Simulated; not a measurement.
Consider a crystal of BeH₂ in space group P4_2/mnm (No. 136), with Be on 2a; H on 4f. A trial structure of BeH₂ was built thus: species swapped into a database cell of SnO2, with Be on the Sn sites and H on the O sites.

Method: DFT PBE, scalar-relativistic, plane waves, PAW. Cutoff 420 eV, Γ-centred mesh, Gaussian smearing, no spin polarisation.

Energies over the elements count from the elements' standard structures at the same level (H₂ as a molecule), with no fitted energy shifts.

Task: Give the relaxed lattice parameters and positions.

Result:

Space group P4_2/mnm (No. 136). a = 3.841 Å, b = 3.841 Å, c = 2.301 Å, α = 90.00°, β = 90.00°, γ = 90.00°
| atom | site | symmetry | x | y | z |
| --- | --- | --- | --- | --- | --- |
| Be | 2a | m.mm | 0.0000 | 0.0000 | 0.0000 |
| H | 4f | m.2m | 0.3041 | 0.3041 | 0.0000 |

It has the rutile type. Be is surrounded by 6 H at 1.57–1.65 Å; H is surrounded by 3 Be at 1.57–1.65 Å. Another local minimum with the same sites may exist.

Task: And its energy and gap?

Result: The energy over the elements is +0.094 eV/atom and the gap on the 6×6×10 mesh of the 6-atom cell is 3.42 eV. A positive value: parting into the elements would lower its energy.

The last run used Gaussian smearing of 0.02 eV. Kohn–Sham gaps at this level usually fall short of measured ones. With hydrogen, zero-point motion can shift formation energies by some tens of meV/atom. Symmetry constrained the relaxation, so the result can be a saddle point. Another cell of the same search, in P4_2/mcm, lies 120 meV/atom lower, so this cell isn't the stable form at this level.

Timing: 3 of the runs behind this (PBE cell relaxation; inputs of 6 atoms) took 1.3 to 3.5 s of wall time each, on one thread of Intel Xeon 6975P-C (Granite Rapids). Launch command: `dft run input.yaml --threads 1 --pin off --max-ram 2560MiB --backend cpu --events-out ev --progress --plain --runs-dir out`. The hosts were shared, so the times are rough. The program was a development build.
